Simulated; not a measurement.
Method: DFT PBE, scalar-relativistic, plane waves, PAW. Settings: cutoff 420 eV, Γ-centred meshes spaced at most about 0.3 Å⁻¹, and about 0.25 Å⁻¹ or finer for metals (2π included), Gaussian smearing. No spin polarisation.

Temperature and zero-point effects are left out.

Compare these two cells of TiGe₄, each relaxed at this level.

A. Space group Im-3m (No. 229), cubic, a = 5.881 Å. Ti has 8 Ge at 2.55 Å; Ge is surrounded by 2 Ti at 2.55 Å and 6 Ge at 2.94 Å.

B. Space group I4/mmm (No. 139), tetragonal, a = 3.622 Å, c = 14.705 Å. Ti has 8 Ge at 2.85 Å; around Ge on a site of symmetry 4mm lie 1 Ge at 2.52 Å, 4 Ti at 2.85 Å and 4 Ge at 3.02 Å; Ge on a site of symmetry -4m2 has 4 Ge at 2.56 Å and 4 Ge at 3.02 Å.

Question: Which is lower in energy, and by how much?

Answer: A is lower, by 287 meV/atom. A has space group Im-3m (No. 229), 20.3 Å³/atom and no gap on its mesh; B has space group I4/mmm (No. 139), 19.3 Å³/atom and no gap. B holds Ge–Ge nets (shortest 2.52 Å); in A the shortest Ge–Ge distance is 2.94 Å, near bonding range too. The lower one is the more open, so pressure narrows the difference. Both come from invented guesses.

Cells relaxed within their symmetry can be saddle points.
